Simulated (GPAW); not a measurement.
**CuO in GPAW: convergence with bands over the usual count**

The system is CuO.

```xyz
4
Lattice="3.1755 0.0000 0.0000 0.0000 3.1755 0.0000 0.0000 0.0000 4.6495" Properties=species:S:1:pos:R:3 pbc="T T T"
Cu    0.0000    0.0000    0.0000
Cu    1.5877    1.5877    0.0000
O     1.5877    0.0000    1.2414
O     0.0000    1.5877    3.4081
```

The cell was built by a generator and needn't be a form met in nature.

| Property | Result |
| --- | --- |
| Program | GPAW 26.7.0 |
| Task | convergence study |
| Functional | LDA |
| Potentials or basis | the program's PAW data sets (release 1.2.1) made for this functional |
| Cutoff | 800 eV |
| Basis | pw |
| k mesh | 5 × 5 × 4 |
| Occupations | fermi-dirac, width 0.05 eV |
| Spin | no spin polarisation |

These are the settings of the first run; the series varies bands over the usual count, with any setting tied to it.

Hardware: 1 thread of Intel(R) Xeon(R) 6975P-C (Granite Rapids), on a shared host.

```csv
bands over the usual count,"energy less the tightest run, at zero smearing (meV/atom)",SCF cycles,CPU time (s),peak memory (GiB)
0.72,0.00,13,13,0.18
0.8,0.00,13,14,0.18
0.9,0.00,13,16,0.18
1,0.00,13,18,0.19
1.3,0.00,13,20,0.19
1.7,0.00,13,27,0.2
2.5,0.00,13,41,0.23
```

Against the tightest run, the energy stays within 1 meV/atom from 0.72 on. The tightest run that finished is the yardstick and may itself not be fully converged.

Caveat, for the tightest run too: the k mesh is coarse (spacing up to 0.40 Å⁻¹), so the values aren't converged; the run has no spin polarisation.
